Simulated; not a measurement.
A free-standing Janus 2H monolayer of ZrSSe at its r2SCAN geometry, run in a PAW code at 2 levels of theory. (Calculated; spin-unpolarised; the phase may be known or hypothetical.)

The LDA input:
```yaml
crystal:
  lattice:
    - [3.6434797034, 0.0, 0.0]
    - [-1.8217398517, 3.1553459813, 0.0]
    - [0.0, 0.0, 31.1341523584]
  atoms:
    - { symbol: Zr, position: [0.3333333333, 0.6666666667, 0.2915669434] }
    - { symbol: S, position: [0.6666666667, 0.3333333333, 0.3397012021] }
    - { symbol: Se, position: [0.6666666667, 0.3333333333, 0.235946728] }
  periodic: [true, true, false]
kpoints:
  mp_grid: { grid: [12, 12, 1] }
  band_path:
    path:
      - [0.0, 0.0, 0.0]
      - [0.5, 0.0, 0.0]
      - [0.3333333333, 0.3333333333, 0.0]
      - [-0.119792, 0.239583, 0.0]
      - [0.0, 0.385417, 0.0]
      - [0.2, 0.2, 0.0]
    npoints: 1
hamiltonian:
  xc: lda
scf:
  occupations: { method: fixed }
  n_extra_bands: 4
output:
  forces: true
  stress: true
  eigenvalues: true
```

Main results, then, where recorded, the levels near the gap in eV from the Fermi energy (columns number the bands from 0), one row a point of the path (Γ, M, K, K–Γ (0.64), Γ–M (0.77), K–Γ (0.40)):
```
Crystal: 3 atoms, lattice volume = 357.932 Å³
Symmetry: 6 space group operations
Space group: P3m1 (ITA 156)
```
```
Basis set: ecut = 420 eV, 6897 PW (Γ)
Bands: 21, of which v1, the nominal top of the filled ones, is band 17 counted from 1 (16 counted from 0)
k-points: 19 of 144 (time reversal used)
Free energy (F): -10333.965832 eV
Fermi energy:    -6.759469 eV
--- Forces (eV/Å), atoms counted from 1 ---
  atom   1  Zr      0.00000      0.00000      0.14008
  atom   2  S       0.00000      0.00000    -0.42421
  atom   3  Se      0.00000      0.00000      0.28395
--- 2D stress c σ (N/m, compression-positive) ---
       -3.136514       0.000000       0.000000
        0.000000      -3.136514       0.000000
        0.000000       0.000000       0.000000
  P = ½ c Tr σ = -3.1365 N/m
```
```tsv
band_14	band_15	band_16	band_17	band_18	band_19
-0.350	-0.235	-0.235	2.227	3.628	3.628
-1.903	-0.395	-0.332	0.879	3.699	3.945
-2.350	-1.484	-0.519	1.447	2.768	4.767
-1.400	-0.739	0.030	1.427	3.367	3.575
-1.818	-0.461	-0.302	0.812	3.602	3.860
-1.737	-1.065	-0.119	0.930	3.506	3.794
```

LDA gives an indirect gap of 0.78 eV, from K–Γ (0.64 of the way from K) to Γ–M (0.77 of the way from Γ); the least direct gap is 1.05 eV at K–Γ (0.40 of the way from K).

r2SCAN0. Against the first input these blocks differ (the band path and keys that only write files left aside):
```yaml
kpoints:
  mp_grid: { grid: [6, 6, 1] }
hamiltonian:
  xc: r2scan0
```

```
Basis set: ecut = 500 eV, 9221 PW (Γ)
Bands: 21, of which v1, the nominal top of the filled ones, is band 17 counted from 1 (16 counted from 0)
k-points: 7 of 36 (time reversal used)
Exchange kernel: α = 0.2500, full range, Wigner–Seitz truncation, v(0) = 18555.1447 eV·Å³, q-mesh 6×6×1
hybrid outer 1: dexx = +1.342e-2 eV, tail = 4.19e-5 eV
hybrid outer 2: dexx = +5.733e-7 eV, tail = 2.33e-8 eV, Δε = 2.80e-3 eV, ΔF = 1.09e-2 eV/Å
hybrid outer 3: dexx = +4.092e-10 eV, tail = 5.96e-10 eV, Δε = 2.48e-5 eV, ΔF = 5.43e-5 eV/Å
Free energy (F): -10581.953438 eV
Fermi energy:    -7.846478 eV
--- Forces (eV/Å), atoms counted from 1 ---
  atom   1  Zr      0.00000      0.00000    -0.11779
  atom   2  S       0.00000      0.00000    -0.14755
  atom   3  Se      0.00000      0.00000      0.26529
--- 2D stress c σ (N/m, compression-positive) ---
       -0.483237       0.000000       0.000000
        0.000000      -0.483237       0.000000
        0.000000       0.000000       0.000000
  P = ½ c Tr σ = -0.4832 N/m
```
```tsv
band_14	band_15	band_16	band_17	band_18	band_19
-0.328	-0.162	-0.162	4.361	5.446	5.446
-2.177	-0.416	-0.365	2.663	5.842	6.289
-2.670	-1.634	-0.595	3.328	4.998	6.847
-1.502	-0.746	0.069	3.403	5.323	5.599
-2.077	-0.476	-0.323	2.647	5.714	6.091
-1.952	-1.131	-0.114	2.806	5.579	5.960
```

The r2SCAN0 gap is indirect, 2.58 eV (K–Γ (0.64 of the way from K) to Γ–M (0.77 of the way from Γ)), below the direct gap of 2.92 eV at K–Γ (0.40 of the way from K). The mean stress, -0.5 N/m, is small, and the program warns that its thresholds are loose for a hybrid's stress.

The hybrids run on coarser meshes, which limits their stresses and small splittings of levels.

Totals of different functionals can't be compared.

Spin-orbit coupling is left out.

Time and hardware: 5 timed runs behind this (inputs of 3 atoms) took 5.5 s to 4.5 min of wall time each (median 25 s), on 4 threads of Arm Neoverse V1. For example: LDA single point, 5.5 s; r2SCAN relaxation, 44 s; r2SCAN0 single point, 4.5 min. Launch command: `dft run input.yaml --threads 4 --pin off --max-ram 5529MiB --backend cpu --events-out ev --progress --plain --runs-dir out`. Each time covers all that its run computed. The hosts were shared with other jobs. The program was a development build.
